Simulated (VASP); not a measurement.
Set up this calculation in VASP 6.6.1, as the native input.

| Property | Result |
| --- | --- |
| Task | single point |
| Functional | PBE |
| Potentials or basis | VASP PAW PBE potentials, release 64 (C, H) |
| Cutoff | 400 eV |
| k mesh | 1 × 1 × 1 |
| Occupations | gaussian, width 0.01 eV |
| Spin | no spin polarisation |
| Further INCAR settings | ALGO = Fast; EDIFF = 1e-07; ISYM = 0 |

The structure of CH4 lies in POSCAR:

```
H4C                                     
1.0
   12.2281593986      0.0000000000      0.0000000000
    0.0000000000     12.7281593986      0.0000000000
    0.0000000000      0.0000000000     13.2281593986
  C               H             
     1     4
Selective dynamics
Direct
     0.4999999746000015    0.5039282365999966    0.5000000189000033   F   F   F
     0.5175708436815167    0.4283348719395596    0.5363496462880663   T   T   T
     0.5626919372685905    0.5613365793681653    0.5215856043054216   T   T   T
     0.4194437372790111    0.5320815378846260    0.5244263536710349   T   T   T
     0.5002936830799563    0.4939601754749627    0.4176371138948987   T   T   T
```

One way to write it, as run:

INCAR

```
ALGO     = Fast           # electronic algorithm
EDIFF    = 1E-7           # SCF threshold, eV
ENCUT    = 400            # plane-wave cutoff, eV
GGA      = PE             # functional
ISIF     = 2              # what is computed and relaxed
ISMEAR   = 0              # smearing method
ISYM     = 0            
LASPH    = T              # aspherical terms in the spheres
LCHARG   = F              # write CHGCAR
LREAL    = F              # projectors in reciprocal space
LWAVE    = F              # write WAVECAR
NELM     = 100            # most SCF steps
PREC     = Accurate       # precision mode
SIGMA    = 0.01           # smearing width, eV
```

KPOINTS

```
k-points
0
Gamma
  1 1 1
```

Potentials or basis: VASP PAW PBE potentials, release 64 (C, H).

Command:

```bash
$ cat potpaw_PBE.64/C/POTCAR potpaw_PBE.64/H/POTCAR > POTCAR
$ mpirun -np 4 vasp_gam > vasp.out
```

It gave:

The gap between the frontier levels is 8.90 eV.

Wall time 59 s on 4 MPI ranks on Intel(R) Xeon(R) Platinum 8175M CPU @ 2.50GHz (Skylake/Cascade Lake), with other jobs on the host, peak memory 0.39 GiB a rank.
